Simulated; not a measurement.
A trial structure of La2Te3 was built thus: species swapped into a database cell of Ba2Bi3 (Immm, No. 71), with La on the Ba sites and Te on the Bi sites. Lengths were set from tabulated atomic sizes, so they are only a guess.

```
CELL_PARAMETERS angstrom
-2.40170 3.98189 4.97525
2.40170 -3.98189 4.97525
2.40170 3.98189 -4.97525
ATOMIC_POSITIONS crystal
La 0.72450 0.22450 0.50000
La 0.27550 0.77550 0.50000
Te 0.00000 0.00000 0.00000
Te 0.70320 0.50000 0.20320
Te 0.29680 0.50000 0.79680
```

Level of theory: DFT PBE, scalar-relativistic, plane waves, PAW. Cutoff 420 eV, Gaussian smearing, Γ-centred meshes. Cell and atoms relax first on a coarse mesh, the cell is then made exact in the group found at 0.06 to 0.08 Å, and last on a converged mesh; the steps can't lower the symmetry of their start. No spin polarisation.

A guess keeps its type if space group and coordination stay and the shape of the cell changes little (axis ratios within about 15 %, angles within 6°); the volume may change.

Problem. Will the relaxed cell still be of the starting type?

Solution. It doesn't keep its type. The symmetry stays Immm (No. 71). The volume per atom shrinks by 9.7 %, from 38.1 to 34.4 Å³. The shortest distance goes from 3.24 Å (Te–Te) to 3.10 Å (La–Te). Counting neighbours within 15 % of an atom's shortest distance, the start has La 8, Te 8/9 and the end La 6, Te 4/9. In detail, at the end around La lie 2 Te at 3.10 Å, 4 Te at 3.43 Å, 2 Te at 3.67 Å and 1 La at 3.72 Å; around Te on a site of symmetry mmm lie 4 La at 3.10 Å and 4 Te at 3.74 Å; around Te on a site of symmetry mm2 lie 4 La at 3.43 Å, 3 Te at 3.58–3.74 Å and 2 La at 3.67 Å.

```
CELL_PARAMETERS angstrom
-2.25211 3.99184 4.77703
2.25211 -3.99184 4.77703
2.25211 3.99184 -4.77703
ATOMIC_POSITIONS crystal
La 0.26677 0.50000 0.76677
La 0.73323 0.50000 0.23323
Te 0.00000 0.00000 0.00000
Te 0.31264 0.81264 0.50000
Te 0.68736 0.18736 0.50000
```

Formation energies are uncorrected and refer to the elements' standard structures at the same level.

Problem. At what energy does it end?

Solution. −1.42 eV/atom.

The last run used an 8×8×8 mesh for its 5-atom cell and Gaussian smearing of 0.10 eV. Spin–orbit coupling, which can matter for Te, is left out. The reference form of Te is held partly by dispersion forces, which this level lacks. A structure relaxed within its symmetry needn't be a true minimum. Another cell of the same search, in P-4m2, lies 150 meV/atom lower, so this cell isn't the stable form at this level.

In counts of neighbours, a slash parts the counts of unlike sites.

Run times: 3 of the runs behind this (PBE cell relaxation; inputs of 5 atoms) took 54 s to 2.5 min of wall time each, on one thread of Intel Xeon 6975P-C (Granite Rapids). Launch command: `dft run input.yaml --threads 1 --pin off --max-ram 2560MiB --backend cpu --events-out ev --progress --plain --runs-dir out`. The hosts were shared with other jobs. The program was a development build.
